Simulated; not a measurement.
The calculation used an electronic-structure code, DFT PBE, scalar-relativistic, plane waves, PAW. All cells share a 420 eV cutoff and Γ-centred k meshes spaced at most about 0.3 Å⁻¹ (about 0.25 or finer for metals, 2π included). Collinear spin in cells that started with moments and kept them past the coarse steps, no spin elsewhere.

Temperature and zero-point effects are left out. All come from trial cells, and lower structures may exist.

Task: Order these relaxed structures of Co3Si4Ru by energy, lowest first, with the energy over the lowest of them.
A. Space group P4/mmm (No. 123), tetragonal, a = 5.559 Å, c = 2.929 Å. Co on a site of symmetry mmm has 8 Si at 2.45 Å, 2 Ru at 2.78 Å and 4 Co at 2.78–2.93 Å; Co on a site of symmetry 4/mmm is surrounded by 8 Si at 2.39 Å and 6 Co at 2.78–2.93 Å; Si has 6 Co at 2.39–2.45 Å, 2 Ru at 2.51 Å, 2 Si at 2.68 Å and 4 Si at 2.88–2.93 Å; around Ru lie 8 Si at 2.51 Å, 4 Co at 2.78 Å and 2 Ru at 2.93 Å.
B. Space group P4/mmm (No. 123), tetragonal, a = 2.864 Å, c = 11.000 Å. Around Co on a site of symmetry 4mm lie 8 Si at 2.42–2.43 Å, 1 Co at 2.68 Å, 1 Ru at 2.82 Å and 4 Co at 2.86 Å; Co on a site of symmetry 4/mmm is surrounded by 8 Si at 2.43 Å, 2 Co at 2.68 Å and 4 Co at 2.86 Å; Si on its first site is surrounded by 4 Co at 2.42 Å, 4 Ru at 2.52 Å, 1 Si at 2.66 Å and 5 Si at 2.86–3.00 Å; Ru has 8 Si at 2.52 Å, 2 Co at 2.82 Å and 4 Ru at 2.86 Å; 1 more site not described.
C. Space group Im-3m (No. 229), cubic, a = 5.679 Å. Co has 8 Si at 2.46 Å, 2 Ru at 2.84 Å and 4 Co at 2.84 Å; Si is surrounded by 2 Ru at 2.46 Å, 6 Co at 2.46 Å and 6 Si at 2.84 Å; around Ru lie 8 Si at 2.46 Å and 6 Co at 2.84 Å.

Result: B (0 meV/atom), A (11 meV/atom), C (40 meV/atom). Forms: B P4/mmm, moments up to 0.5 μB; A P4/mmm, moments up to 0.5 μB; C Im-3m, moments up to 0.7 μB. Counting Si atoms around Co and Ru (those within 1.25 times the shortest such distance or 1.15 times the sum of covalent radii): B has Co 8, Ru 8; A has Co 8, Ru 8; C has Co 8, Ru 8.

The k mesh leaves some 4 meV/atom of noise in the energy of each metallic cell. Another magnetic order may lie lower. Cells relaxed within their symmetry can be saddle points. Some types were kept out of the candidates beforehand, so the set may lack a known form.

Cost: 3 of the runs behind this (PBE cell relaxation; inputs of 8 atoms) needed 2 to 7.2 min of wall time each, on one thread of Arm Neoverse V2. Launch command: `dft run input.yaml --threads 1 --pin off --max-ram 2560MiB --backend cpu --events-out ev --progress --plain --runs-dir out`. The hosts were shared with other jobs. The program was a development build.
